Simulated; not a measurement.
## RhO2: energy above lowest point and pressure against volume per atom

Equation of state of a cubic crystal from periodic Kohn-Sham density functional theory without spin; pressure corrected for the finite basis. The results are calculated, by a development build.

Cell of the first row (space group Fm-3m, No. 225):
```
RhO2
1.0
      0.0000     2.3877     2.3877
      2.3877     0.0000     2.3877
      2.3877     2.3877     0.0000
Rh O
1 2
Direct
  0.00000 0.00000 0.00000
  0.25000 0.25000 0.25000
  0.75000 0.75000 0.75000
```

Settings of every row: formula RhO2; structure type fluorite; functional r2SCAN; spin treatment none; k mesh 12x12x12; occupation method fermi-dirac; occupation width 0.1 eV; wave cutoff 500 eV; datasets soft-1 PAW; density cutoff ratio 4.

Limits: a cubic model structure, not a phase known at ambient conditions; no spin polarisation, a magnetic state may lie lower.

```csv
row,volume per atom (Å³),energy above lowest point (meV/atom),pressure (GPa)
1,9.075,28.51,18.379
2,9.371,4.98,7.426
3,9.667,0,-1.755
4,9.963,?,?
5,10.259,34.11,-15.878
```

Question: what energy above lowest point and pressure should row 4 give?

Worked fit of energy above lowest point. Take u = (V_r/V)^(2/3) − 1 with V_r = 9.519 Å³ an atom, which is twice the finite (Eulerian) strain; such expansions in the strain, on which the Birch-Murnaghan equation of state is built, carry the rest volume and the bulk modulus. The shown rows have u = 0.03236, 0.0105, -0.01023, -0.04869. Least squares give energy above lowest point = 0.4 + 244.56 × u + 19248.7 × u² meV/atom; a straight line predicts inner rows, each left out in turn, worse (root mean square 20 against 0.22 meV/atom). The rows lie off it by 0.04, -0.11, 0.09, -0.02 (root mean square 0.074 meV/atom). Its lowest point lies at u = -0.0064, or V = 9.61 Å³ an atom, and the curvature there gives the bulk modulus at fixed shape and fractions, B = (4/9)(1 + u)² E″(u)/V = 282 GPa. The withheld row has u = -0.02994, so the fit gives 0.4 + 244.56 × (-0.02994) + 19248.7 × (-0.02994)² = 10.33 meV/atom.

The calculation gave 10.55 meV/atom. The fit lies 0.22 meV/atom (2.1 % of the value, 0.64 % of the column's range) below it; its largest miss of a shown row is 0.11 meV/atom.

Worked fit of pressure. Take u = (V_r/V)^(2/3) − 1 with V_r = 9.519 Å³ an atom, which is twice the finite (Eulerian) strain; such expansions in the strain, on which the Birch-Murnaghan equation of state is built, carry the rest volume and the bulk modulus. The shown rows have u = 0.03236, 0.0105, -0.01023, -0.04869. Least squares give pressure = 2.6366 + 443.939 × u + 1308.95 × u² GPa; a straight line predicts inner rows, each left out in turn, worse (root mean square 1.3 against 0.033 GPa). The rows lie off it by 0.006, -0.016, 0.013, -0.002 (root mean square 0.011 GPa). The pressure vanishes at u = -0.0060, or V = 9.606 Å³ an atom, and there the bulk modulus at fixed shape and fractions is B = −V dP/dV = (2/3)(1 + u) dP/du = 284 GPa. The withheld row has u = -0.02994, so the fit gives 2.6366 + 443.939 × (-0.02994) + 1308.95 × (-0.02994)² = -9.482 GPa.

The calculation gave -9.443 GPa. The fit lies 0.039 GPa (0.11 % of the column's range) below it; its largest miss of a shown row is 0.016 GPa.
